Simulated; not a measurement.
The calculation used DFT PBE, scalar-relativistic, plane waves, PAW. All cells share a 420 eV cutoff and Γ-centred k meshes spaced at most about 0.3 Å⁻¹ (about 0.25 or finer for metals, 2π included). No spin polarisation.

Temperature and zero-point effects are left out.

**Question.** Order these relaxed structures of In2Sb3O by energy, lowest first, with the energy over the lowest of them.
A.

```xyz
6
Lattice="4.6142 0.0000 0.0000 0.0000 4.6142 0.0000 0.0000 0.0000 7.4905" Properties=species:S:1:pos:R:3 pbc="T T T"
In    2.3071    0.0000    6.3426
In    0.0000    2.3071    6.3426
Sb    2.3071    0.0000    1.8088
Sb    0.0000    2.3071    1.8088
Sb    0.0000    0.0000    4.5021
O     2.3071    2.3071    6.3138
```

B.

```xyz
6
Lattice="3.8813 0.0000 0.0000 0.0000 3.8813 0.0000 0.0000 0.0000 10.4810" Properties=species:S:1:pos:R:3 pbc="T T T"
In    1.9406    0.0000    9.2704
In    0.0000    1.9406    1.2106
Sb    1.9406    1.9406    3.5014
Sb    1.9406    1.9406    6.9796
Sb    0.0000    0.0000    5.2405
O     0.0000    0.0000    0.0000
```

C.

```xyz
6
Lattice="5.3716 -2.3982 0.0000 5.3716 2.3982 0.0000 -4.7876 0.0000 5.8682" Properties=species:S:1:pos:R:3 pbc="T T T"
In    3.9412    0.0000    0.9659
In    2.4477    0.0000    5.0596
Sb   -2.0983    0.0000    2.9955
Sb    0.9637    0.0000    1.8249
Sb    5.6333    0.0000    5.0778
O     6.9793    0.0000    1.6808
```

**Answer.** B (0 meV/atom), C (58 meV/atom), A (75 meV/atom). Forms: B P-4m2; C Cm; A P4mm. Counting In or Sb atoms around O (for each partner element, those within 1.25 times its shortest distance or 1.15 times the sum of covalent radii, where it is the nearest in units of that sum or under 1.3; a plus sign parts groups by distance over the sum of covalent radii): B has O 4; C has O 1+3+1; A has O 4. C holds Sb–Sb pairs (shortest 2.91 Å) (bonds between like non-metal atoms; other contacts aren't counted). All come from invented guesses.

For metals, differences of a few meV/atom aren't resolved. Weakly bound directions are ill-defined at this level, which has no dispersion term (P4mm), and this can change margins and order among such cells. Spin–orbit coupling, which can matter for Sb, is left out. Cells relaxed within their symmetry can be saddle points. Some types were kept out of the candidates beforehand, so the set may lack a known form.
